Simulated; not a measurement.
**TiSe2 (CdI2 type): a single-point run**

The task is a single-point run on TiSe2 (CdI2 type). The structure is shown as the input types it.

Program: an electronic-structure code. Level of theory: DFT PBE, scalar-relativistic, plane waves, PAW. These are calculated values, not measurements.

2 further runs of the same task are left out: 1 that didn't finish, 1 set aside as unsound or not needed.

### Step 1. The starting structure

It takes space group P-3m1 (No. 164, trigonal). Conventional cell: a = 2.481 Å, b = 2.481 Å, c = 4.698 Å, α = 90.00°, β = 90.00°, γ = 120.00°. Ti (site symmetry -3m) is surrounded by 6 Se at 1.80 Å. Se (site symmetry 3m) is surrounded by 3 Ti at 1.80 Å.

As a file:

```cif
data_structure
_symmetry_space_group_name_H-M 'P 1'
_symmetry_Int_Tables_number 1
_cell_length_a 2.4813
_cell_length_b 2.4813
_cell_length_c 4.6977
_cell_angle_alpha 90.000
_cell_angle_beta 90.000
_cell_angle_gamma 120.000
_cell_volume 25.05
loop_
_atom_site_label
_atom_site_type_symbol
_atom_site_fract_x
_atom_site_fract_y
_atom_site_fract_z
_atom_site_occupancy
Ti1 Ti 0.00000 0.00000 0.00000 1
Se1 Se 0.33333 0.66667 0.23023 1
Se2 Se 0.66667 0.33333 0.76977 1
```

### Step 2. Running it

input.yaml reads:

```yaml
crystal:
  lattice:
    - [2.48129927, 0.0, 0.0]
    - [-1.24064963, 2.1488682, 0.0]
    - [0.0, 0.0, 4.6977402]
  atoms:
    - { symbol: Ti, position: [0.0, 0.0, 0.0] }
    - { symbol: Se, position: [0.3333333333333, 0.6666666666667, 0.230229205] }
    - { symbol: Se, position: [0.6666666666667, 0.3333333333333, 0.769770795] }
basis:
  ecutwfc: 420
  ecutrho_ratio: 4
kpoints:
  mp_grid: { grid: [12, 12, 6] }
hamiltonian:
  xc: pbe
scf:
  occupations: { method: gaussian, width: 0.05 }
  max_iter: 80
output:
  forces: true
  stress: true
```

The run is started by

```
$ dft run input.yaml --threads 2 --pin off --max-ram 2662MiB --backend cpu --events-out ev --progress --plain --runs-dir out
```

Q: Will this input give a usable result? If not, why, and what should change?

This run ends as converged. It gives a pressure of 584 GPa and a largest force of 36.7 eV/Å, which is large; a structure far from rest gives such values too, whatever the setting.

The structure is squeezed far below its natural size. The shortest distance in the input is 1.80 Å, between atoms 1 (Ti) and 2 (Se).

What to do: restore the intended size.

Run time: one of the runs behind this, the PBE single point (3 atoms in its input), took 29 s of wall time on 2 threads of Arm Neoverse V2, with a peak memory of 0.65 GiB. The host was shared, so the time is rough. The program was a development build.
